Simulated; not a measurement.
All numbers below come from DFT PBE, scalar-relativistic, plane waves, PAW. Settings: cutoff 420 eV, Γ-centred meshes spaced at most about 0.3 Å⁻¹, and about 0.25 Å⁻¹ or finer for metals (2π included), Gaussian smearing. No spin polarisation in the final relaxations.

Temperature and zero-point effects are left out. All come from trial cells, and lower structures may exist.

Question: Order these relaxed structures of Be2S by energy, lowest first, with the energy over the lowest of them.
A.

Space group P6/mmm (No. 191). a = 3.556 Å, b = 3.556 Å, c = 3.218 Å, α = 90.00°, β = 90.00°, γ = 120.00°
```json
{"atom": "Be", "site": "2d", "symmetry": "-6m2", "x": "0.3333", "y": "0.6667", "z": "0.5000"}
{"atom": "S", "site": "1a", "symmetry": "6/mmm", "x": "0.0000", "y": "0.0000", "z": "0.0000"}
```

B.

Space group P-4m2 (No. 115). a = 3.158 Å, b = 3.158 Å, c = 3.940 Å, α = 90.00°, β = 90.00°, γ = 90.00°
```csv
atom,site,symmetry,x,y,z
Be,2g,2mm.,0.0000,0.5000,0.1685
S,1c,-4m2,0.5000,0.5000,0.5000
```

C.

Space group P4/nmm:1 (No. 129). a = 3.084 Å, b = 3.084 Å, c = 8.030 Å, α = 90.00°, β = 90.00°, γ = 90.00°
```tsv
atom	site	symmetry	x	y	z
Be	2a	-4m2	0.0000	0.0000	0.0000
Be	2c	4mm	0.5000	0.0000	0.7745
S	2c	4mm	0.5000	0.0000	0.2894
```

Answer: B (0 meV/atom), C (105 meV/atom), A (738 meV/atom). Forms: B P-4m2; C P4/nmm; A AlB2 type, P6/mmm. Counting S atoms around Be (those within 1.25 times the shortest such distance or 1.15 times the sum of covalent radii; the shortest distance is added where it is long for a bond; a slash parts the counts of unlike sites): B has Be 2; C has Be 4/4 from 2.8 Å; A has Be 6 from 2.6 Å.

Weakly bound directions are ill-defined at this level, which has no dispersion term (P-4m2, P4/nmm), and this can change margins and order among such cells. Cells relaxed within their symmetry can be saddle points. The P-4m2 cell of Be2S came from shaking the P6/mmm one. Some candidate types were left out of the draw beforehand, so a known form may be missing.

Run times: 3 of the runs behind this (PBE cell relaxation; inputs of 3 to 6 atoms) needed 25 to 45 s of wall time each, on one thread of Arm Neoverse V1. Launch command: `dft run input.yaml --threads 1 --pin off --max-ram 2048MiB --backend cpu --events-out ev --progress --plain --runs-dir out`. The hosts were shared, so the times are rough. The program was a development build.
